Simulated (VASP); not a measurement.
A run of VASP 6.6.1 is set up as follows.

INCAR

```
PREC     = Accurate       # precision mode
ENCUT    = 520            # plane-wave cutoff, eV
EDIFF    = 1E-7           # SCF threshold, eV
ISMEAR   = 0              # smearing method
SIGMA    = 0.02           # smearing width, eV
LREAL    = F              # projectors in reciprocal space
LASPH    = T              # aspherical terms in the spheres
NELM     = 100            # most SCF steps
ALGO     = Fast           # electronic algorithm
ISIF     = 2              # what is computed and relaxed
LWAVE    = F              # write WAVECAR
LCHARG   = T              # write CHGCAR
GGA      = PE             # functional
IVDW     = 12             # dispersion correction
LELF     = T              # ELF
LVHAR    = T            
NBANDS   = 17             # bands
```

Contents of KPOINTS:

```
regular mesh
0
Gamma
  6 6 6
```

File POSCAR:

```
TlCl
1.0
    0.0000000000      3.3637210358      3.3623983883
    3.3642653419      0.0000000000      3.3623983883
    3.3642653419      3.3637210358      0.0000000000
Tl Cl
1 1
Direct
    0.0000000000      0.0000000000      0.0000000000
    0.5000000000      0.5000000000      0.5000000000
```

Potentials or basis: VASP PAW PBE potentials, release 64 (Tl_d, Cl).

Run with:

```sh
$ cat potpaw_PBE.64/Tl_d/POTCAR potpaw_PBE.64/Cl/POTCAR > POTCAR
$ mpirun -np 1 vasp_std > vasp.out
```

(1) What does it give for the band gap on the k mesh?

(2) What does it give for the dispersion energy per atom?

(3) What does it give for the pressure?

Results:

(1) 2.80 eV, direct.

(2) -0.264 eV.

(3) -0.1 GPa.

Caveat: spin-orbit coupling is left out, which as a rule narrows the gap of such compounds by several tenths of an eV.

The PBE+D3(BJ) single point behind this (2 atoms in its input) took 99 s on one MPI rank of AMD EPYC 7R43 (Zen 3). The host was shared with other jobs.
